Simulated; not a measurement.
The calculation used DFT PBE, scalar-relativistic, plane waves, PAW. Cutoff 420 eV, Γ-centred meshes of about 0.25 Å⁻¹ or finer for metals and 0.3 Å⁻¹ for insulators (2π included), Gaussian smearing. No spin polarisation.

Temperature and zero-point effects are left out.

Compare these two cells of Ba3InBP2, each relaxed at this level.

1.

```cif
data_structure
_symmetry_space_group_name_H-M 'R-3m:H'
_symmetry_Int_Tables_number 166
_cell_length_a 8.9847
_cell_length_b 8.9847
_cell_length_c 11.9801
_cell_angle_alpha 90.000
_cell_angle_beta 90.000
_cell_angle_gamma 120.000
_cell_volume 837.54
loop_
_atom_site_label
_atom_site_type_symbol
_atom_site_symmetry_multiplicity
_atom_site_Wyckoff_symbol
_atom_site_fract_x
_atom_site_fract_y
_atom_site_fract_z
_atom_site_occupancy
Ba1 Ba 9 d 0.16667 0.33333 0.83333 1
In1 In 3 a 0.00000 0.00000 0.00000 1
B1 B 3 b 0.33333 0.66667 0.16667 1
P1 P 6 c 0.33333 0.66667 0.01655 1
```

2.

```cif
data_structure
_symmetry_space_group_name_H-M 'R32:H'
_symmetry_Int_Tables_number 155
_cell_length_a 8.4052
_cell_length_b 8.4052
_cell_length_c 12.5779
_cell_angle_alpha 90.000
_cell_angle_beta 90.000
_cell_angle_gamma 120.000
_cell_volume 769.55
loop_
_atom_site_label
_atom_site_type_symbol
_atom_site_symmetry_multiplicity
_atom_site_Wyckoff_symbol
_atom_site_fract_x
_atom_site_fract_y
_atom_site_fract_z
_atom_site_occupancy
Ba1 Ba 9 e 0.97569 0.66667 0.16667 1
In1 In 3 a 0.00000 0.00000 0.00000 1
B1 B 3 b 0.33333 0.66667 0.16667 1
P1 P 6 c 0.33333 0.66667 0.30823 1
```

Problem. Which would you expect to be lower, and how large is the difference?

Solution. Cell 2 is lower, by 197 meV/atom. Cell 1 has space group R-3m (No. 166), 39.9 Å³/atom and no gap on its mesh; cell 2 has space group R32 (No. 155), 36.6 Å³/atom and no gap. Counting B, Ba or In atoms around P (for each partner element, those within 1.25 times its shortest distance or 1.15 times the sum of covalent radii, where it is the nearest in units of that sum or under 1.3; a plus sign parts groups by distance over the sum of covalent radii), cell 1 has P 4 and cell 2 has P 1+6. The denser one is the lower, and pressure would at first widen the difference. In cell 1, Ba has 2 In at 3.27 Å and 2 P at 3.40 Å; In is surrounded by 6 Ba at 3.27 Å; around B lie 2 P at 1.80 Å; P has 1 B at 1.80 Å and 3 Ba at 3.40 Å. In cell 2, around Ba lie 1 B at 3.01 Å, 2 In at 3.42 Å and 4 P at 3.49–3.62 Å; around In lie 6 Ba at 3.42 Å; B has 2 P at 1.78 Å and 3 Ba at 3.01 Å; P has 1 B at 1.78 Å, 6 Ba at 3.49–3.62 Å and 1 P at 3.56 Å. Both come from trial cells of a structure search.

With atoms moved at random, cell 2 came back. Cell 1 had no clear such test and can be a saddle point.

Wall times, where recorded: PBE cell relaxation (2 runs, 7 atoms), 75 s to 1.9 min each on one thread; PBE phonon run, 5.6 min on 3 threads. They ran on Intel Xeon 6975P-C (Granite Rapids). Launch command of the longest: `dft run input.yaml --threads 3 --pin off --max-ram 7680MiB --backend cpu --events-out ev --progress --plain --runs-dir out`. This isn't a like-for-like benchmark. The hosts were shared with other jobs. The program was a development build.
